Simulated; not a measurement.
# CuF2, rutile type: two electronic states of one cell

Aim: solve CuF2, rutile type (a structure type of another compound, with these elements put in) from each of its saved states, at one geometry and mesh, and see which is lowest and how they differ.

Program: an electronic-structure code. Level of theory: DFT, PBE, plane waves, PAW. These are calculated values, not measurements.

### Step 1. Geometry

The structure is tetragonal, space group P4_2/mnm (No. 136). The conventional cell has a = 4.687 Å, b = 4.687 Å, c = 3.081 Å, α = 90.00°, β = 90.00°, γ = 90.00°. Cu (site symmetry mmm) has 6 F at 2.02 Å as nearest neighbours. Around F (site symmetry m2m) lie 3 Cu at 2.02 Å.

Its coordinates follow in the input file.

The states: A, Cu1 down, Cu2 down (collinear spin); B, Cu1 up, Cu2 down (collinear spin). Each run reads its own saved solution as saved_state.

### Step 2. State A: the run

Contents of input.yaml:

```yaml
crystal:
  lattice:
    - [4.68732351, 0.0, 0.0]
    - [0.0, 4.68732351, 0.0]
    - [0.0, 0.0, 3.08121997]
  atoms:
    - { symbol: Cu, position: [0.0, 0.0, 0.0], spin: 1.0 }
    - { symbol: Cu, position: [0.5, 0.5, 0.5], spin: -1.0 }
    - { symbol: F, position: [0.304, 0.304, 0.0] }
    - { symbol: F, position: [0.696, 0.696, 0.0] }
    - { symbol: F, position: [0.804, 0.196, 0.5] }
    - { symbol: F, position: [0.196, 0.804, 0.5] }
kpoints:
  mp_grid: { grid: [5, 5, 8], shift: [0, 0, 0] }
  band_path:
    path:
      - [0.0, 0.0, 0.0]
      - [0.0, 0.5, 0.0]
      - [0.5, 0.5, 0.0]
      - [0.0, 0.0, 0.0]
      - [0.0, 0.0, 0.5]
      - [0.0, 0.5, 0.5]
      - [0.5, 0.5, 0.5]
      - [0.0, 0.0, 0.5]
      - [0.0, 0.5, 0.0]
      - [0.0, 0.5, 0.5]
      - [0.5, 0.5, 0.0]
    npoints: 7
magnetization:
  spin_polarized: true
scf:
  occupations: { method: fermi_dirac }
  lower_state_search: "off"
  max_iter: 200
hamiltonian:
  pseudopotentials: { kind: paw }
  xc: pbe
basis:
  ecutwfc: 420
  fft_grid_basis: typed
output:
  forces: true
  stress: true
  eigenvalues: true
  bader: true
  populations: true
  elf: true
  write_potential: true
  volumetric_format: npy
  dos:
    e_range: [-12, 8]
    de: 0.05
    projected: { site_lists: { Cu: [Cu], F: [F] } }
  write_density: true
checkpoint:
  read: saved_state
```

The run is started by

```bash
$ dft run input.yaml --threads 1 --pin off --max-ram 2560MiB --backend cpu --events-out ev --progress --plain --runs-dir out
```

The program printed, cut to the lines that bear on the results:

```text
Warning: checkpoint.read: basis.xc_grid differs: saved 1, current 2 (points along each axis for each point of the dense box; where the key is left out runs that use forces, runs that use the stress, dielectric runs by a finite field, finite-displacement phonons, runs of [...]
Warning: RAYON_NUM_THREADS=1 ignored (pool sized by the plan → 1); use --threads N
[...]
Pseudopotentials: kind: paw
Pseudopotential: Cu, paw, valence charge 19, recommended cutoff 420 eV (normal), Cu.paw
Pseudopotential: F, paw, valence charge 7, recommended cutoff 420 eV (normal), F.paw
Functional definition: PBE
[...]
Crystal: 6 atoms, lattice volume = 67.697 Å³
Basis set: ecut = 420 eV, 1315 PW (Γ), exchange–correlation on 64×64×48 points (8 copies of the dense FFT grid, shifted against one another)
Bands: 41, of which v1, the nominal top of the filled ones, is band 33 counted from 1 (32 counted from 0)
Symmetry: 8 space group operations
Space group: Cmmm (ITA 65), of the structure as read, at distance tolerance 4.1e-5 Å
Magnetic group: BNS 136.498 (UNI 1158), of the structure as read, at distance tolerance 4.1e-5 Å
k-points: 45 of 200
[...]
Starting moments: Σ|m| = 2 μB on 2 of 6 sites; this step starts from the density that it was given
[...]
SCF iter   1: F=—  HF=-16481.187216 eV  |F-HF|=—  |Δ(HF+E_count)|=         —  Δρ=1.73e-2 (↑1.73e-2 ↓8.86e-3)  dr2=1.52e-2  dr2_m=6.12e-2  M=-1.992 μB ∫|m|=2.080 μB  β_m=0.30  ethr=2.26e-5  ⟨swp⟩=2.0  Hψ=18690  notcnv=0
[...]
spin-set hold released at iteration 14 (site moments contracting): the magnetisation degrees of freedom join the quasi-Newton model from the next iteration; the mixer history was flushed
[...]
WARN: the starting moments were not kept: 1 of 2 ended reversed and 1 kept their direction, counting a site from 0.1 of the cell's largest site moment. The largest reversed, site 0 (counted from 0, in the order of the report's site_moments_mub), started with +1.0 μB and closes at -7.4e-1 [...]
Absolute magnetization: 2.0467 μB (∫|ρ↑−ρ↓|, with the PAW one-centre terms)
Spin contamination: 0.0017 ħ² per cell (⟨S²⟩ above its minimum at these occupations)
Per-site moments (μB) at R_I (Å): [(-0.7356571249305965, 0.8312611104756614), (-0.7357110654894644, 0.8312611104756614), (-0.1288397148214542, 0.8312611104756614), (-0.1288397148214544, 0.8312611104756616), (-0.1288389616863609, 0.8312611104756614), (-0.12883896168636072, 0.8312611104756614)]
Free energy (F): -16481.671464 eV
[...]
E sigma→0 (E₀):  -16481.626830 eV
Entropy (-TS):   -0.089268 eV (-14.878 meV/atom)
Fermi energy:    6.723691 eV
[...]
--- Forces (eV/Å), atoms counted from 1 ---
  atom   1  Cu     0.00000000     0.00000000     0.00000000
  atom   2  Cu     0.00000000     0.00000000     0.00000000
  atom   3  F     -0.03321489    -0.03321489     0.00000000
  atom   4  F      0.03321489     0.03321489     0.00000000
  atom   5  F     -0.03335355     0.03335355     0.00000000
  atom   6  F      0.03335355    -0.03335355     0.00000000
[...]
--- Stress (GPa, compression-positive) ---
        4.848193       0.000070       0.000000
        0.000070       4.848193       0.000000
        0.000000       0.000000       6.437067
  P = ⅓ Tr σ = 5.3778 GPa (53.778 kbar)
--- Band table (eV; the first three rows and the last of 90) ---
[...]
--- Löwdin populations: 6 sites ---
  site symbol       q [e]    m [muB]
     0     Cu     17.6702    -0.6917
     1     Cu     17.6701    -0.6917
     2      F      7.5998    -0.1486
     3      F      7.5998    -0.1486
     4      F      7.5998    -0.1486
     5      F      7.5998    -0.1486
  spilling = 0.003949 (of n_electrons = 66.000000)
--- Bader charges: 6 sites ---
  site symbol  charge [e]  shift [e]    m [muB]
     0     Cu      1.3472     0.0048    -0.7401
     1     Cu      1.3472     0.0048    -0.7401
     2      F     -0.6736     0.0024    -0.1277
     3      F     -0.6736     0.0024    -0.1277
     4      F     -0.6736     0.0024    -0.1277
     5      F     -0.6736     0.0024    -0.1277
  estimated error of the sums over rays = 1.2e-4 e
```

Wall time 74 s (1 thread of AMD EPYC 7R13 (Zen 3), shared host); peak memory 0.53 GiB.

### Step 3. State A: levels and charges

States per cell by energy window, from dos.tsv and pdos.tsv (tetrahedra; eV from the Fermi level):

```
from    to  total    up  down  Cu d   F p
-8.0  -7.0   0.38  0.07  0.31  0.04  0.29
-7.0  -6.0   4.07  1.74  2.33  0.47  3.26
-6.0  -5.0   7.65  3.52  4.14  1.52  5.97
-5.0  -4.0   6.17  3.43  2.75  0.80  5.27
-4.0  -3.0   5.62  3.15  2.46  0.60  4.98
-3.0  -2.0   3.56  0.09  3.48  3.24  0.30
-2.0  -1.0  10.60  5.94  4.65  8.88  1.57
-1.0   0.0   3.77  1.89  1.88  2.72  0.95
 0.0   1.0   2.16  2.16  0.00  1.52  0.61
 1.0   2.0   0.00  0.00  0.00  0.00  0.00
 2.0   3.0   0.00  0.00  0.00  0.00  0.00
 3.0   4.0   0.08  0.03  0.05  0.00  0.00
 4.0   5.0   0.28  0.13  0.15  0.00  0.03
```

By element, from the tables in the log (a charge is positive for electrons lost): Löwdin charges also hold the electrons that the projection spills.

```
element  atoms  Bader charge (e)  Bader volume (Å³)  Löwdin charge (e)  Bader moment, size (μB)
     Cu      2             +1.35                9.0              +1.33                     0.74
      F      4             -0.67               12.4              -0.60                     0.13
```

The Löwdin projection spills 0.4 % of the electrons and depends on the orbitals chosen; where it disagrees with Bader's partition, neither is an observable.

The main site moments: Cu1 down, Cu2 down.

### Step 4. State B: the run

Contents of input.yaml:

```yaml
crystal:
  lattice:
    - [4.68732351, 0.0, 0.0]
    - [0.0, 4.68732351, 0.0]
    - [0.0, 0.0, 3.08121997]
  atoms:
    - { symbol: Cu, position: [0.0, 0.0, 0.0], spin: 2.0 }
    - { symbol: Cu, position: [0.5, 0.5, 0.5], spin: -2.0 }
    - { symbol: F, position: [0.304, 0.304, 0.0], spin: 0.6 }
    - { symbol: F, position: [0.696, 0.696, 0.0], spin: 0.6 }
    - { symbol: F, position: [0.804, 0.196, 0.5], spin: 0.6 }
    - { symbol: F, position: [0.196, 0.804, 0.5], spin: 0.6 }
kpoints:
  mp_grid: { grid: [5, 5, 8], shift: [0, 0, 0] }
magnetization:
  spin_polarized: true
scf:
  occupations: { method: fermi_dirac }
  lower_state_search: "off"
  max_iter: 200
hamiltonian:
  pseudopotentials: { kind: paw }
  xc: pbe
basis:
  ecutwfc: 420
  fft_grid_basis: typed
output:
  forces: true
  stress: true
  eigenvalues: true
  bader: true
  populations: true
  elf: true
  write_potential: true
  volumetric_format: npy
  dos:
    e_range: [-12, 8]
    de: 0.05
    projected: { site_lists: { Cu: [Cu], F: [F] } }
  write_density: true
checkpoint:
  read: saved_state
```

The run is started by

```bash
$ dft run input.yaml --threads 1 --pin off --max-ram 2560MiB --backend cpu --events-out ev --progress --plain --runs-dir out
```

The program printed, cut to the lines that bear on the results:

```text
Warning: checkpoint.read: basis.xc_grid differs: saved 1, current 2 (points along each axis for each point of the dense box; where the key is left out runs that use forces, runs that use the stress, dielectric runs by a finite field, finite-displacement phonons, runs of [...]
Warning: RAYON_NUM_THREADS=1 ignored (pool sized by the plan → 1); use --threads N
[...]
Pseudopotentials: kind: paw
Pseudopotential: Cu, paw, valence charge 19, recommended cutoff 420 eV (normal), Cu.paw
Pseudopotential: F, paw, valence charge 7, recommended cutoff 420 eV (normal), F.paw
Functional definition: PBE
[...]
Crystal: 6 atoms, lattice volume = 67.697 Å³
Basis set: ecut = 420 eV, 1315 PW (Γ), exchange–correlation on 64×64×48 points (8 copies of the dense FFT grid, shifted against one another)
Bands: 44, of which v1, the nominal top of the filled ones, is band 33 counted from 1 (32 counted from 0)
Symmetry: 8 space group operations
Space group: Cmmm (ITA 65), of the structure as read, at distance tolerance 4.1e-5 Å
[...]
  atom   4  F      0.08754319     0.08754319     0.00000000
  atom   5  F     -0.08757180     0.08757180     0.00000000
  atom   6  F      0.08757180    -0.08757180     0.00000000
[...]
--- Stress (GPa, compression-positive) ---
        4.586547      -0.000011       0.000000
       -0.000011       4.586547       0.000000
        0.000000       0.000000       6.973686
  P = ⅓ Tr σ = 5.3823 GPa (53.823 kbar)
--- Band table (eV; the first three rows and the last of 90) ---
[...]
--- Löwdin populations: 6 sites ---
  site symbol       q [e]    m [muB]
     0     Cu     17.6804     0.5141
     1     Cu     17.6804    -0.5141
     2      F      7.5955    -0.0436
     3      F      7.5955    -0.0436
     4      F      7.5955     0.0436
     5      F      7.5955     0.0436
  spilling = 0.003898 (of n_electrons = 66.000000)
--- Bader charges: 6 sites ---
  site symbol  charge [e]  shift [e]    m [muB]
     0     Cu      1.3391     0.0047     0.5408
     1     Cu      1.3391     0.0047    -0.5408
     2      F     -0.6695     0.0024    -0.0380
     3      F     -0.6695     0.0024    -0.0380
     4      F     -0.6695     0.0024     0.0380
     5      F     -0.6695     0.0024     0.0380
  estimated error of the sums over rays = 1.1e-4 e
```

Wall time 66 s (1 thread of AMD EPYC 7R13 (Zen 3), shared host); peak memory 0.49 GiB.

### Step 5. State B: levels and charges

Counts of states in windows (eV from the Fermi level; tetrahedra), total and projected:

```csv
from,to,total,up,down,Cu d,F p
-8.0,-7.0,0.27,0.13,0.13,0.02,0.21
-7.0,-6.0,3.93,1.96,1.96,0.43,3.14
-6.0,-5.0,7.75,3.87,3.87,1.53,6.05
-5.0,-4.0,6.07,3.03,3.03,0.74,5.23
-4.0,-3.0,5.90,2.95,2.95,0.62,5.24
-3.0,-2.0,0.62,0.31,0.31,0.50,0.11
-2.0,-1.0,13.85,6.92,6.92,11.97,1.69
-1.0,0.0,3.50,1.75,1.75,2.51,0.90
0.0,1.0,2.14,1.07,1.07,1.48,0.64
1.0,2.0,0.00,0.00,0.00,0.00,0.00
2.0,3.0,0.00,0.00,0.00,0.00,0.00
3.0,4.0,0.08,0.04,0.04,0.00,0.01
4.0,5.0,0.27,0.14,0.14,0.00,0.03
```

By element, from the tables in the log (a charge is positive for electrons lost): Löwdin charges also hold the electrons that the projection spills.

| element | atoms | Bader charge (e) | Bader volume (Å³) | Löwdin charge (e) | Bader moment, size (μB) |
| --- | --- | --- | --- | --- | --- |
| Cu | 2 | +1.34 | 9.0 | +1.32 | 0.54 |
| F | 4 | -0.67 | 12.4 | -0.60 | 0.04 |

The Löwdin projection spills 0.4 % of the electrons and depends on the orbitals chosen; where it disagrees with Bader's partition, neither is an observable.

The main site moments: Cu1 up, Cu2 down.

### Step 6. Comparison

| state | free energy (meV/atom) | largest site moment (μB) | size of the net moment (μB/cell) | gap (eV) | pressure (GPa) | largest force (eV/Å) | SCF cycles |
| --- | --- | --- | --- | --- | --- | --- | --- |
| A | 0.0 | 0.74 | 1.99 | half-metal | 5.4 | 0.05 | 21 |
| B | 21.5 | 0.54 | 0.00 | metal | 5.4 | 0.12 | 20 |

State A wins by 21.5 meV per atom over B. They differ in kind: A is a half-metal, B is a metal. Every run converged, so convergence alone does not show that a state is the lowest.

Keep in mind: a 3d oxide or halide that comes out metallic without a U or exact exchange, which may be an insulator in nature.
